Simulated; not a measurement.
Input and command of a calculation (plane waves; scalar-relativistic PAW potentials unless the input names others):

```yaml
crystal:
  lattice:
    - [2.9253581434, 0.0, 0.0]
    - [-1.4626790717, 2.5334344673, 0.0]
    - [0.0, 0.0, 8.3972331671]
  atoms:
    - { symbol: Mg, position: [0.0, 0.0, 0.0] }
    - { symbol: Mg, position: [0.0, 0.0, 0.5] }
    - { symbol: Rh, position: [0.3333333333, 0.6666666667, 0.25] }
    - { symbol: Rh, position: [0.6666666667, 0.3333333333, 0.75] }
basis:
  ecutwfc: 420
kpoints:
  mp_grid: { grid: [18, 18, 6] }
hamiltonian:
  xc: pbe
scf:
  occupations: { method: gaussian, width: 0.1 }
  max_iter: 5
output:
  forces: true
  eigenvalues: true
  stress: true
```

```bash
dft run input.yaml --threads 1 --pin off --max-ram 2560MiB --backend cpu --events-out ev --progress --plain --runs-dir out
```

Abridged log:
```
Basis set: ecut = 420 eV, 1193 PW (Γ), exchange–correlation on 40×40×120 points (8 copies of the dense FFT grid, shifted against one another)
Bands: 33, of which v1, the nominal top of the filled ones, is band 27 counted from 1 (26 counted from 0)
Symmetry: 24 space group operations
k-points: 148 of 1944
SCF iter   1: F=—  HF=-16654.571493 eV  |F-HF|=—  |Δ(HF+E_count)|=         —  Δρ=5.62e-3  dr2=1.56e-2  ethr=1.77e-3  ⟨swp⟩=5.3  Hψ=17513  notcnv=0
SCF iter   2: F=—  HF=-16654.573082 eV  |F-HF|=—  |Δ(HF+E_count)|=   1.59e-3  Δρ=2.82e-3  dr2=3.94e-3  ethr=2.88e-5  ⟨swp⟩=2.0  Hψ=7399  notcnv=0
SCF iter   3: F=—  HF=-16654.572590 eV  |F-HF|=—  |Δ(HF+E_count)|=   4.92e-4  Δρ=5.06e-4  dr2=3.63e-4  ethr=7.30e-6  ⟨swp⟩=4.0  Hψ=24550  notcnv=0
SCF iter   4: F=—  HF=-16654.572504 eV  |F-HF|=—  |Δ(HF+E_count)|=   8.65e-5  Δρ=1.88e-4  dr2=2.14e-5  ethr=6.71e-7  ⟨swp⟩=2.8  Hψ=16497  notcnv=0
SCF iter   5: F=—  HF=-16654.572520 eV  |F-HF|=—  |Δ(HF+E_count)|=   1.68e-5  Δρ=3.40e-5  dr2=4.92e-7  ethr=3.96e-8  ⟨swp⟩=2.6  Hψ=14370  notcnv=0
```

What should be changed?

The fault is too few SCF iterations (scf.max_iter: not typed → 5, the first being the value of the sound run). Setting it back cures it. The log, from which this was withheld above, says: «Error: did not converge after 5 iterations: dr2 = 4.92e-7 (threshold 1.00e-7), under the density mixer `msr1`, which `scf.mixing.algorithm: auto` chose by the deck's other keys (type `scf.mixing.algorithm: msr1` to keep it); raise `scf.max_iter`, which need not help a stalled SCF, or adjust the mixing (`scf.mixing`) or, under a smearing, its width (`scf.occupations.width` …» The run stopped without converging. A reference run on usual settings, whose relaxation ended at this geometry, converged, and the end of its own relaxation has pressure 0.02 GPa, largest force 0.000 eV/Å, no gap on the mesh.

Time: 9.1 s on 1 thread of Intel(R) Xeon(R) CPU @ 2.60GHz (Ice Lake), with other jobs on the host, peak memory 0.49 GiB.